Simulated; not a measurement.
The calculation used DFT PBE, scalar-relativistic, plane waves, PAW. All cells share a 420 eV cutoff and Γ-centred k meshes spaced at most about 0.3 Å⁻¹ (about 0.25 or finer for metals, 2π included). No spin polarisation.

All energies are static (0 K, no zero-point motion).

Two forms of Zn₃SnO were relaxed alike.

A.

```
Zn Sn O
1.0
     4.88795    0.00000    0.00000
     0.00000    3.20195    0.00000
    -0.32033    0.00000    5.59618
Zn Sn O
3 1 1
Direct
  0.30464 0.50000 0.51311
  0.62193 0.00000 0.94050
  0.89097 0.00000 0.40575
  0.11862 0.50000 0.00545
  0.55384 0.00000 0.57519
```

B.

```
Zn Sn O
1.0
     3.89687    0.00000    0.00000
     0.00000    3.89687    0.00000
     0.00000    0.00000    6.01019
Zn Sn O
3 1 1
Direct
  0.00000 0.50000 0.47673
  0.50000 0.00000 0.47673
  0.50000 0.50000 0.97569
  0.00000 0.00000 0.12209
  0.50000 0.50000 0.63897
```

Problem. Which would you expect to be lower, and how large is the difference?

Solution. A is lower, by 113 meV/atom. A has space group Pm (No. 6), 17.5 Å³/atom and no gap on its mesh; B has space group P4mm (No. 99), 18.3 Å³/atom and no gap. Counting Sn or Zn atoms around O (for each partner element, those within 1.25 times its shortest distance or 1.15 times the sum of covalent radii, where it is the nearest in units of that sum or under 1.3), A has O 4 and B has O 5. The denser one is the lower, and pressure would at first widen the difference. In A, Zn on its first site has 2 O at 2.03 Å, 2 Zn at 2.62 Å and 2 Sn at 2.94–2.95 Å; Sn has 8 Zn at 2.91–3.02 Å and 2 Sn at 3.20 Å; around O lie 4 Zn at 1.95–2.06 Å; 2 more sites not described. In B, Zn on a site of symmetry 2mm has 2 O at 2.18 Å, 4 Zn at 2.76 Å and 2 Sn at 2.89 Å; Sn has 8 Zn at 2.89 Å; O has 1 Zn at 2.02 Å and 4 Zn at 2.18 Å; 1 more site not described. Both come from invented guesses.

Cells relaxed within their symmetry can be saddle points.

Form A is favoured probably because it gives oxygen a better bonding environment. Its four Zn neighbours form a roughly tetrahedral shell at 1.95–2.06 Å, much as in wurtzite ZnO. In B oxygen has five neighbours, but only the contact at 2.02 Å is of normal length; the four at 2.18 Å are stretched and weak, so the higher count doesn't mean stronger bonding. Sn has eight Zn neighbours in both forms, though A also has Sn–Sn contacts at 3.20 Å and shorter Zn–Zn ones, so metallic bonding may contribute to the 113 meV/atom as well.

Oxygen binds Zn rather than Sn in both, in keeping with zinc's greater affinity for oxygen. One oxide ion can take up only a small part of the metals' valence electrons, and the rest presumably occupy Zn–Sn s and p bands, which fits the absence of a gap. The ordering of these two forms doesn't show that the compound would survive against separation into ZnO, Zn and Sn, a plausible outcome since zinc and tin form no intermetallic compounds.
